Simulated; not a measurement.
**CsNi under changes of volume**

One of the cells (30.588 Å³/atom); the others are scaled copies at fixed shape and fractional positions:

```
Cs Ni
1.0
    -2.22025    2.22025    3.10252
     2.22025   -2.22025    3.10252
     2.22025    2.22025   -3.10252
Cs Ni
1 1
Direct
  0.50000 0.50000 0.00000
  0.00000 0.00000 0.00000
```

The cell was built by a generator and needn't be a form met in nature.

| Quantity | Value |
| --- | --- |
| Program | unnamed code |
| Functional | PBE |
| Potentials or basis | all-electron LAPW, scalar-relativistic |
| Cutoff | 191 eV (chosen from the basis error) |
| Basis error allowed | 0.0005 eV/atom |
| k mesh | 9 × 9 × 9 |
| Occupations | fermi-dirac, width 0.05 eV |
| Spin | collinear spin, ferromagnetic start |
| Starting moments | [0.0, 1.0] μB |

```csv
volume (Å³/atom),energy over the lowest point (meV/atom),pressure (GPa),moment (μB per cell)
28.752,67.10,2.7,0.31
29.364,56.74,3.0,0.49
29.976,45.25,3.1,0.59
30.588,33.71,3.1,0.65
31.199,22.35,3.1,0.70
31.811,?,?,?
32.423,0.00,3.0,0.80
```

What does the run at 31.811 Å³/atom give?

Energy over the lowest point 11.15 meV/atom; pressure 3.0 GPa; moment 0.75 μB per cell.

Worked out: A Birch-Murnaghan fit of order 3 (a polynomial in V^(-2/3)) to the other rows has no minimum within the range. It gives 10.91 meV/atom at 31.811 Å³/atom, against the run's 11.15, and -dE/dV = 2.9 GPa, against 3.0. A parabola through the other rows of the moment, of slope 0.0531 μB per Å³/atom there, gives 0.77 μB, against the run's 0.75.

Energies are extrapolated to zero smearing.

Run times: 7 timed runs behind this (PBE single point; inputs of 2 atoms) needed 37 to 43 s of wall time each (median 41 s), on 2 threads of Intel Xeon Platinum 8259CL (Skylake/Cascade Lake). Launch command: `dft run input.yaml --threads 2 --pin off --max-ram 6144MiB --backend cpu --events-out ev --progress --plain --runs-dir out`. The hosts were shared, so the times are rough. The program was a development build.
